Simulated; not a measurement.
Input

```yaml
crystal:
  lattice:
    - [0.0, 1.9468018993, 1.9468018993]
    - [1.9468018993, 0.0, 1.9468018993]
    - [1.9468018993, 1.9468018993, 0.0]
  atoms:
    - { symbol: Pd, position: [0.0, 0.0, 0.0] }
hamiltonian:
  xc: pbe
  pseudopotentials:
    kind: paw
    paw:
      Pd: "pseudopotentials/Pd.paw"
basis:
  ecutwfc: 420
  fft_grid_basis: typed
kpoints:
  mp_grid: { grid: [22, 22, 22], shift: [0, 0, 0] }
magnetization:
  spin_polarized: false
scf:
  occupations: { method: fermi_dirac, width: 0.1 }
output:
  stress: true
```

Output

```
Engine: dft, x86_64-unknown-linux-gnu
Pseudopotentials: kind: paw
Pseudopotential: Pd, paw, valence charge 18, recommended cutoff 420 eV (normal) 
Functional definition: PBE
  parameter kappa = 0.804
  parameter beta = 0.06672455060314922
  exchange = pbe_x(kappa = kappa, mu = beta*pi^2/3)
  correlation = pbe_c(beta = beta)
Crystal: 1 atoms, lattice volume = 14.757 Å³
Basis set: ecut = 420 eV, 283 PW (Γ)
Bands: 13, of which v1, the nominal top of the filled ones, is band 9 counted from 1 (8 counted from 0)
Symmetry: 48 space group operations
Space group: Fm-3m (ITA 225), of the structure as read, at distance tolerance 2.5e-5 Å
k-points: 328 of 10648
Non-local potential: Pd, projectors of the file, l = 0: 2, l = 1: 2, l = 2: 2, l = 3: 1
PAW form: soft (Blöchl's): semilocal exchange-correlation on the pseudo side does not see the compensation charge
PAW one-centre angular grid: Pd, 590 points (default); XC on 64 Gauss nodes
Initial density: superposition of atomic densities (neutral atoms: chi_scale 0, normalization atom), corrected by the library's trained network
Initial wavefunctions: pseudopotential atomic-orbital guess
Functional: x = pbe(κ = 0.804, μ = 0.2195149727645171), c = pbe(β = 0.06672455060314922)
SCF iter   1: F=—  HF=-6972.871634 eV  |F-HF|=—  |Δ(HF+E_count)|=         —  Δρ=3.58e-3  dr2=1.55e-3  ethr=1.77e-3  ⟨swp⟩=5.0  Hψ=24772  notcnv=0
SCF iter   2: F=—  HF=-6972.871347 eV  |F-HF|=—  |Δ(HF+E_count)|=   2.87e-4  Δρ=1.40e-3  dr2=1.48e-4  ethr=8.64e-6  ⟨swp⟩=1.2  Hψ=6972  notcnv=0
SCF iter   3: F=—  HF=-6972.871432 eV  |F-HF|=—  |Δ(HF+E_count)|=   8.54e-5  Δρ=4.32e-4  dr2=1.32e-5  ethr=8.23e-7  ⟨swp⟩=1.0  Hψ=4280  notcnv=0
SCF iter   4: F=—  HF=-6972.871442 eV  |F-HF|=—  |Δ(HF+E_count)|=   9.73e-6  Δρ=3.86e-5  dr2=1.34e-7  ethr=7.32e-8  ⟨swp⟩=2.7  Hψ=6201  notcnv=0
iter 5 did not close the SCF: its close was put off for the readings that it lacked (scf_convergence_deferred on its scf_iter line)
SCF iter   5: F=-6972.871442 eV  HF=-6972.871442 eV  |F-HF|=2.61e-10  |Δ(HF+E_count)|=   2.79e-8  Δρ=3.22e-6  dr2=5.63e-10  ethr=7.47e-10  ⟨swp⟩=2.9  Hψ=7360  notcnv=0
SCF iter   6: F=-6972.871442 eV  HF=-6972.871442 eV  |F-HF|=7.28e-12  |Δ(HF+E_count)|=  2.22e-10  Δρ=4.37e-7  dr2=1.15e-11  ethr=3.13e-12  ⟨swp⟩=1.0  Hψ=12207  notcnv=0
SCF 1 converged in 6 iterations: F = -6972.871442 eV  dr2 = 1.15e-11
SCF converged after 6 iterations
Free energy (F): -6972.871442 eV
Harris-Foulkes:  -6972.871442 eV  (|F-HF|=7.28e-12)
Internal energy: -6972.806858 eV  (E = F + TS)
E sigma→0 (E₀):  -6972.839150 eV
Entropy (-TS):   -0.064584 eV (-64.584 meV/atom)
Fermi energy:    19.836185 eV
--- Per-component energies (eV) ---
  E_band       = -136.558444
  E_kinetic    = 514.031680
  E_local      = -1749.540385  (includes V_loc(G=0)·N_el)
  E_nonlocal   = 217.129936
  E_hartree    = 711.565670
  E_xc         = -168.890585
  E_vxc        = -211.924955  (∫ρ·V_xc dr)
  E_paw        = -3750.213003  (= ΣΔE_a)
  E_vpaw       = -329.386142  (= ΣTr[D̂ρ^β])
  E_aug_tail   = 0.000238  (compensation charges beyond the density's cutoff)
  E_ewald      = -2746.890408
  E_smearing   = -0.064584  (= −TS)
  E_closure    = -0.000000  (closes the sum)
  Σ components = -6972.871442   (vs F -6972.871442, Δ=0.00e0)
--- Stress (GPa, compression-positive) ---
        7.422840      -0.000000      -0.000000
        0.000000       7.422840       0.000000
        0.000000       0.000000       7.422840
  P = ⅓ Tr σ = 7.4228 GPa (74.228 kbar)
```

Cost: the PBE equation of state behind this took 4.5 s (wall time) on one thread (processor not recorded). The program was a development build.
